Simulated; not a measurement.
## Orderings of Ti2RuC3 on the rock salt lattice

Computed with DFT PBE, scalar-relativistic, plane waves, PAW. Settings: cutoff 420 eV, Γ-centred meshes spaced at most about 0.3 Å⁻¹, and about 0.25 Å⁻¹ or finer for metals (2π included), Gaussian smearing. No spin polarisation.

These are static total energies at zero pressure. Each row is a relaxed arrangement of Ti and Ru on shared sites of the rock salt type. The column n gives the unlike atoms among the 12 nearest shared sites, averaged over those sites; energies count from the lowest row.

```
row       space group    source  atoms  n (of 12)  V (Å³/atom)  gap on mesh (eV)  ΔE (meV/atom)
  1   P-3m1 (No. 164)  invented      6       4.00        10.07                 0            0.0
  2  I4/mmm (No. 139)  invented      6       5.33        10.03                 0              ?
  3     Immm (No. 71)  invented      6       6.67        10.01                 0            0.3
```

The cell of row 2:

```xyz
6
Lattice="-1.5273 1.5273 6.4482 1.5273 -1.5273 6.4482 1.5273 1.5273 -6.4482" Properties=species:S:1:pos:R:3 pbc="T T T"
Ti    0.0000    0.0000    8.6103
Ti    0.0000    0.0000    4.2862
Ru    0.0000    0.0000    0.0000
C     0.0000    0.0000   10.7461
C     0.0000    0.0000    2.1504
C     0.0000    0.0000    6.4482
```

**Question.** Take rows 1 and 3 to fix a model with nearest pairs alone, and estimate the missing value.

**Answer.** The slope is (0.3 − 0.0)/(6.67 − 4.00) = 0.112 meV/atom for each unlike neighbour. At n = 5.33 that gives 0.0 + (0.112) × (5.33 − 4.00) = 0.1 meV/atom. The computed value is 16.8 meV/atom, so the model is off by -16.7. Nearest pairs aren't enough here: farther pairs and the strain of relaxing around atoms of unlike size count too.

For metals, differences of a few meV/atom aren't resolved. Only small cells were tried; in real samples the shared sites are often disordered. Some structure types and database cells were kept out of the candidates from the start, so a known form may be missing.
